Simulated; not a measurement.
ScAlN2 as one 4-atom ordering (R-3m) on the rocksalt lattice, relaxed with r2SCAN: the symmetry is R-3m (No. 166, trigonal); a = 3.037 Å, c = 14.746 Å in the conventional setting, 9.82 Å³ an atom. Around Sc lie 6 N at 2.20 Å; around Al lie 6 N at 2.09 Å; around N lie 3 Al at 2.09 Å and 3 Sc at 2.20 Å. One-shot G0W0@PBE on a 6×6×6 mesh (contour deformation, no spin-orbit coupling), from a PBE gap of 0.756 eV over the mesh points (the G0W0 gap is indirect on the mesh); the number N of bands summed and the screening cutoff rise together. Values at 0 K without nuclear motion; spin polarisation is off, and the phase may be a hypothetical one.

| N | cutoff (eV) | 1000/N | G0W0 gap (eV) |
| --- | --- | --- | --- |
| 75 | 80 | 13.333 | 1.756 |
| 159 | 140 | 6.289 | 1.909 |

Question: Lay a straight line in 1000/N through these rows.

Answer: The slope is -0.0217 eV per unit of 1000/N and the intercept 2.046 eV.

Question: Predict the gap at N = 283 (210 eV).

Answer: 2.046 + (-0.0217) × 3.534 = 1.969 eV; the run gives 2.018 eV, +0.049 eV from the line.

Question: With that run's result added, what limit do the last two rows suggest?

Answer: Their slope is (2.018 − 1.909)/(3.534 − 6.289) = -0.0396, which meets 1/N = 0 at 2.16 eV, against 2.046 eV from the first line. The slope steepens, so 1/N isn't yet asymptotic and the true limit probably lies higher still; the k mesh isn't extrapolated.

Cost: 3 timed runs behind this (inputs of 4 atoms) needed 3.7 to 28 min of wall time each, on 2 threads of Intel Xeon at 2.5 GHz (Skylake/Cascade Lake). Launch command: `dft run input.yaml --threads 2 --pin off --max-ram 3686MiB --backend cpu --events-out ev --progress --plain --runs-dir out`. The hosts were shared, and the program was a development build.
